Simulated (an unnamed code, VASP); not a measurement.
## Two plane-wave programs on WS2

INCAR

```
SYSTEM = WS2
PREC = Accurate ; ENCUT = 520
EDIFF = 1E-7 ; ISMEAR = 0
SIGMA = 0.04 ; LREAL = .False.
LASPH = .True. ; NELM = 100
ALGO = Fast ; ISIF = 2
LWAVE = .False. ; LCHARG = .False.
LDIPOL = .True. ; IDIPOL = 3
DIPOL = 0.5 0.5 0.676 ; GGA = PS
IVDW = 12 ; NBANDS = 20
```

File KPOINTS:

```
regular mesh
0
Gamma
  18 18 1
  0 0 0
```

POSCAR

```
WS2
1.0
    3.1236330269      0.0000000000      0.0000000000
   -1.5618165135      2.7051455534      0.0000000000
    0.0000000000      0.0000000000     27.4354155915
S W
2 1
Direct
    0.6666666667      0.3333333333      0.6176666098
    0.6666666667      0.3333333333      0.7334612600
    0.0000000000      1.0000000000      0.6763158037
```

Input for the unnamed code:

```yaml
crystal:
  lattice:
    - [3.1236330269, 0.0, 0.0]
    - [-1.5618165135, 2.7051455534, 0.0]
    - [0.0, 0.0, 27.4354155915]
  atoms:
    - { symbol: S, position: [0.6666666667, 0.3333333333, 0.6176666098] }
    - { symbol: W, position: [0.0, 1.0, 0.6763158037] }
    - { symbol: S, position: [0.6666666667, 0.3333333333, 0.73346126] }
basis:
  ecutwfc: 420
kpoints:
  mp_grid: { grid: [18, 18, 1] }
hamiltonian:
  xc: pbesol
  dispersion: d3bj
scf:
  occupations: { method: gaussian, width: 0.04 }
  n_extra_bands: 7
  max_iter: 160
output:
  forces: true
  eigenvalues: true
  write_density: true
  write_potential: true
  elf: true
  volumetric_format: npy
efield:
  axis: 3
  dipole_correction: true
```

Alike in both runs: task single point; functional PBEsol; dispersion D3(BJ); k mesh 18 × 18 × 1; occupations gaussian, width 0.04 eV; no spin polarisation.

```csv
,VASP,unnamed code
version,VASP 6.6.1,unnamed code
potentials or method,"VASP PAW PBE potentials, release 64 (S, W_sv)","scalar-relativistic, plane waves, PAW"
plane-wave cutoff (eV),520,420
valence electrons in the cell,26,26
```

VASP gave:

- gap on the k mesh at the Fermi level (eV): 1.92
- least direct gap on the mesh (eV): 2.08
- rms of the force components (eV/Å): 0.311

Question: Estimate the unnamed code's values.

Answer: gap on the k mesh at the Fermi level (eV): 1.92; least direct gap on the mesh (eV): 2.08; rms of the force components (eV/Å): 0.315.

Caveats: the PAW data sets were made with another functional, which shifts forces and pressure a little (VASP); spin-orbit coupling is left out, which moves the levels of the heavy elements.

Cost of the runs:

- unnamed code: 5.6 s of wall time on 2 threads of an Intel Xeon 6975P-C (Granite Rapids), started by `dft run input.yaml --threads 2 --pin off --max-ram 5120MiB --backend cpu --events-out ev --progress --plain --runs-dir out`.

Each run was timed once on a shared host, so it is rough. A run may also have computed things that aren't shown. The unnamed code was a development build.
